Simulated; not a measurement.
## LiNbO3 under strain: ⁹³Nb nuclear quadrupole resonance

Cell: a structure deposited in the COD, relaxed with PBE at fixed cell and then changed (z stretched by 3 %, ions relaxed).

```cif
data_structure
_symmetry_space_group_name_H-M 'P 1'
_symmetry_Int_Tables_number 1
_cell_length_a 5.7749
_cell_length_b 5.7749
_cell_length_c 5.7749
_cell_angle_alpha 53.650
_cell_angle_beta 53.650
_cell_angle_gamma 53.650
_cell_volume 115.95
loop_
_atom_site_label
_atom_site_type_symbol
_atom_site_fract_x
_atom_site_fract_y
_atom_site_fract_z
_atom_site_occupancy
Li1 Li 0.35662 0.35662 0.35662 1
Li2 Li 0.64338 0.64338 0.64338 1
Nb3 Nb 0.14455 0.14455 0.14455 1
Nb4 Nb 0.85545 0.85545 0.85545 1
O5 O 0.56134 0.95392 0.21349 1
O6 O 0.21349 0.56134 0.95392 1
O7 O 0.95392 0.21349 0.56134 1
O8 O 0.43866 0.04608 0.78651 1
O9 O 0.78651 0.43866 0.04608 1
O10 O 0.04608 0.78651 0.43866 1
```

Atoms are numbered from 1 in the order listed; like atoms form one site, named after its first atom.

The numbers come from a DFT calculation (PBE, plane waves and PAW, scalar-relativistic, 420 eV cutoff, Γ-centred 7×7×7 k-points, Fermi–Dirac smearing 0.02 eV).

⁹³Nb: I = 9/2, Q = -320.0 mb (year-2017 value). Static lattice, zero field.

Q: Predict the zero-field ⁹³Nb lines of each site.

A: For I = 9/2 and η = 0 the lines are |C_Q|/24 times 1, 2, 3 and 4; η shifts the lowest up most.

| site | atoms | V_zz (10²¹ V/m²) | C_Q (MHz) | η | line frequencies (MHz) |
| --- | --- | --- | --- | --- | --- |
| Nb | 3, 4 | 6.89 | -53.3 | 0.00 | 2.22, 4.44, 6.66, 8.89 |

An axis of threefold or higher order runs through Nb, so V_zz lies along it and η is zero.

Without spin–orbit coupling (the program notes it for Nb) the gradients can shift by some per cent, and by up to a factor of two, as the program warns.

The relaxation (5 steps) took 14 s of wall time (50 s of CPU time) and 0.66 GiB at its peak, on 4 threads of Intel Xeon Platinum 8488C (Sapphire Rapids) (x86_64; 16 cores open to the job, memory cap 8.0 GiB, no GPU), a shared host with a load of 0.4 a core.
